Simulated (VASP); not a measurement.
# PbSe: energy and pressure at two fixed cells

PbSe, R3m (no. 160), 2 atoms in the cell. Rev-vdW-DF2; PAW potentials Pb_d, Se (PBE set).

The cell is changed on purpose: last atom moved by 0.05 Å along a1+a2+a3.

Second cell: the original cell, with no atom moved and no strain, at 1.03 times its volume.

## Input

INCAR:
```
SYSTEM = PbSe
PREC = Accurate
ENCUT = 800
EDIFF = 1E-8
ISMEAR = 0
SIGMA = 0.02
LREAL = .False.
LASPH = .True.
GGA_COMPAT = .False.
ALGO = Normal
NELM = 150
ISIF = 2
LWAVE = .False.
LCHARG = .False.
GGA = MK
PARAM1 = 0.1234568
PARAM2 = 0.7114
ZAB_VDW = -1.8867
LUSE_VDW = .True.
AGGAC = 0.0
NBANDS = 17
KPAR = 4
ADDGRID = .True.
```

KPOINTS:
```
Automatic mesh
0
Gamma
  9 9 9
  0 0 0
```

POSCAR.step1:
```
PbSe
1.0
    0.0000000000      3.0909554363      3.0909554363
    3.0909554363      0.0000000000      3.0909554363
    3.0909554363      3.0909554363      0.0000000000
Pb Se
1 1
Direct
    0.0000000000      0.0000000000      0.0000000000
    0.5000000000      0.5000000000      0.5000000000
```

POSCAR.step2:
```
PbSe
1.0
    0.0000000000      3.0606500000      3.0606500000
    3.0606500000      0.0000000000      3.0606500000
    3.0606500000      3.0606500000      0.0000000000
Pb Se
1 1
Direct
    0.0000000000      0.0000000000      0.0000000000
    0.5047159100      0.5047159100      0.5047159100
```

Commands (each step's output is kept before the next begins):
```
cat potpaw_PBE.64/Pb_d/POTCAR potpaw_PBE.64/Se/POTCAR > POTCAR
cp POSCAR.step1 POSCAR
mpirun -np 4 vasp_std > vasp.out
rm WAVECAR CHG
cp POSCAR.step2 POSCAR
mpirun -np 4 vasp_std > vasp.out
```

## Result

- Energy of the cell in POSCAR.step1 less that of the cell in POSCAR.step2 (eV/atom): -0.0029
- Pressure on the cell in POSCAR.step2 (GPa): 1.3
- Gap of the cell in POSCAR.step2 on the mesh (eV): 0.68

POSCAR.step1 is the original cell, with no atom moved and no strain, at 1.03 times its volume, so the energy difference holds the displacement or strain as well as the volume; POSCAR.step2 is the given cell with its last atom moved by 0.05 A along a1+a2+a3, and the other values belong to it.

Limits: Spin-orbit coupling is left out, and with elements this heavy it changes the gap; one atom is displaced by 0.05 Å on purpose; pressure, forces and gap belong to that cell (POSCAR.step2), and the energy difference is that of POSCAR.step1 less this one, displacement or strain included; the gap is that of the mesh's own k points, so odd and even meshes can disagree.

VASP 6.6.1 took 185 s on 4 cores (Intel Xeon 6975P-C (Granite Rapids)), a shared host.
